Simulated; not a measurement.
The calculation used DFT PBE, scalar-relativistic, plane waves, PAW. All cells share a 420 eV cutoff and Γ-centred k meshes spaced at most about 0.3 Å⁻¹ (about 0.25 or finer for metals, 2π included). No spin polarisation.

Each guess is relaxed in cell and atoms at zero pressure, on a coarse mesh first where it starts far from rest and then on a converged one. The steps can't lower the symmetry of the start, but it can rise. Energies are static (0 K, no zero-point motion).

Two unrelaxed guesses for Si₂Ge₃:

A.

Space group P4/mmm (No. 123). a = 3.595 Å, b = 3.595 Å, c = 6.772 Å, α = 90.00°, β = 90.00°, γ = 90.00°
```
atom  site  symmetry       x       y       z
  Si    1b     4/mmm  0.0000  0.0000  0.5000
  Si    1c     4/mmm  0.5000  0.5000  0.0000
  Ge    1a     4/mmm  0.0000  0.0000  0.0000
  Ge    2f      mmm. 0.0000  0.5000  0.0000
```

B.

Space group P-6m2 (No. 187). a = 2.955 Å, b = 2.955 Å, c = 23.342 Å, α = 90.00°, β = 90.00°, γ = 120.00°
```
atom  site  symmetry       x       y       z
  Si    1b      -6m2  0.0000  0.0000  0.5000
  Si    1c      -6m2  0.3333  0.6667  0.0000
  Si    2h       3m. 0.3333  0.6667  0.4000
  Ge    2g       3m. 0.0000  0.0000  0.9000
  Ge    2g       3m. 0.0000  0.0000  0.3000
  Ge    2h       3m. 0.3333  0.6667  0.2000
```

Question: Do they relax into the same structure? If not, which is lower?

Answer: No. B ends lower, by 0.44 eV/atom. A: P4/mmm at 17.5 Å³/atom → P4/mmm at 25.8 Å³/atom; B: P-6m2 at 17.6 Å³/atom → P-6m2 at 17.6 Å³/atom. Counting Ge atoms around Si (those within 1.25 times the shortest such distance or 1.15 times the sum of covalent radii, 1.27 where that leaves under three; the shortest distance is added where it exceeds 1.18 times the sum of covalent radii; a slash parts the counts of unlike sites), the end of A has Si 2/4 and the end of B has Si 3 from 2.8 Å/6 from 2.8 Å/2+12 from 4.2 Å. End of A. Conventional cell: a = 5.155 Å, c = 4.858 Å. Si on its first site is surrounded by 2 Ge at 2.43 Å; Si on its second site is surrounded by 4 Ge at 2.58 Å; around Ge on a site of symmetry 4/mmm lie 2 Si at 2.43 Å and 4 Ge at 2.58 Å; 1 more site not described. End of B. Conventional cell: a = 2.970 Å, c = 23.063 Å. Around Si on a site of symmetry -6m2 lie 6 Si at 2.62 Å and 6 Si at 2.97 Å; Si on a second site of symmetry -6m2 has 6 Ge at 2.82 Å and 6 Si at 2.97 Å; Ge on its first site has 3 Si at 2.82 Å and 9 Ge at 2.97–3.06 Å; 3 more sites not described.

Ends held by symmetry can be saddle points. Neither end is the lowest form computed: that has Si and Ge ordered on diamond sites, space group Imma (No. 74) and lies 0.43 eV/atom below the better end. Even the lowest of the cells shown lies +0.44 eV/atom against the elements. Some structure types and database cells were kept out of the candidates from the start, so a known form may be missing.
